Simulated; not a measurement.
Molecular dynamics on a 1×1×1 supercell (4 atoms) of CdHgS₂ (ordering on zincblende), relaxed with r2SCAN. Forces come from PBE: constant energy and volume (NVE), velocities drawn at 100 K, steps of 1 fs. Classical nuclei, no spin polarisation; a few dozen steps show the first response, not equilibrium. The structure comes from a prototype and may be hypothetical.

```yaml
crystal:
  lattice:
    - [2.0893007432, 1.2062583465, 6.8025831617]
    - [-2.0893007432, 1.2062583465, 6.8025831617]
    - [0.0, -2.4125166931, 6.8025831617]
  atoms:
    - { symbol: Cd, position: [1.000651093, 0.000651093, 0.000651093] }
    - { symbol: Hg, position: [0.4996895811, 0.4996895811, 0.4996895811] }
    - { symbol: S, position: [0.3739237541, 0.3739237541, 0.3739237541] }
    - { symbol: S, position: [0.8757355718, 0.8757355718, 0.8757355718] }
kpoints:
  mp_grid: { grid: [4, 4, 4] }
hamiltonian:
  xc: pbe
scf:
  occupations: { method: fermi_dirac, width: 0.02 }
md:
  ensemble: nve
  temperature: 100
  timestep: 1.0
  n_steps: 30
  initial_velocities: maxwell_boltzmann
  seed: 4132
```

Command: `dft run input.yaml --threads 4 --pin off --max-ram 3686MiB --backend cpu --events-out ev --progress --plain --runs-dir out`. It took 2.8 min on 4 threads of Intel(R) Xeon(R) Processor @ 2.50GHz (Skylake/Cascade Lake), with other jobs on the host, load about 0.8 per core; peak host memory 0.51 GiB.

```csv
step,t (fs),T (K),free energy F from step 0 (meV/atom),kinetic energy (meV/atom),largest force (eV/Å)
0,0,100,0.0,9.7,0.04
1,1,100,0.0,9.7,0.04
2,2,100,0.0,9.7,0.04
3,3,99,0.1,9.6,0.05
4,4,99,0.1,9.6,0.05
5,5,98,0.2,9.5,0.06
6,6,98,0.2,9.5,0.07
7,7,97,0.3,9.4,0.08
8,8,96,0.4,9.3,0.08
9,9,95,0.5,9.2,0.09
10,10,94,0.6,9.1,0.10
11,11,93,0.7,9.0,0.11
12,12,92,0.8,8.9,0.12
13,13,90,0.9,8.8,0.13
14,14,89,1.1,8.6,0.13
15,15,88,1.2,8.5,0.14
16,16,86,1.3,8.3,0.15
17,17,85,1.5,8.2,0.16
18,18,83,1.7,8.0,0.17
19,19,81,1.8,7.9,0.18
20,20,80,2.0,7.7,0.18
21,21,78,2.1,7.6,0.19
22,22,76,2.3,7.4,0.20
23,23,75,2.4,7.2,0.21
24,24,73,2.6,7.1,0.21
25,25,71,2.8,6.9,0.22
26,26,70,2.9,6.8,0.23
27,27,68,3.1,6.6,0.23
28,28,67,3.2,6.5,0.24
29,29,65,3.4,6.3,0.25
30,30,64,3.5,6.2,0.25
```

The temperature goes from 100 K to 64 K in 30 fs. The atoms start on their lattice sites with kinetic energy alone, so much of it first passes into potential energy. The conserved energy stays within 0.00 meV an atom. By the last step the atoms have moved 0.04 Å in the root mean square, the drift of the whole cell taken out, 0.05 Å at most.

Positions (Å) and forces (eV/Å) at step 30:
```
Cd   2.057   1.211   6.784    -0.012  -0.141   0.183
Hg   0.023  -0.006  10.217    -0.069   0.155  -0.187
S   -0.034  -0.024   7.631     0.018   0.194  -0.006
S    0.000   0.049  17.862     0.063  -0.208   0.010
```
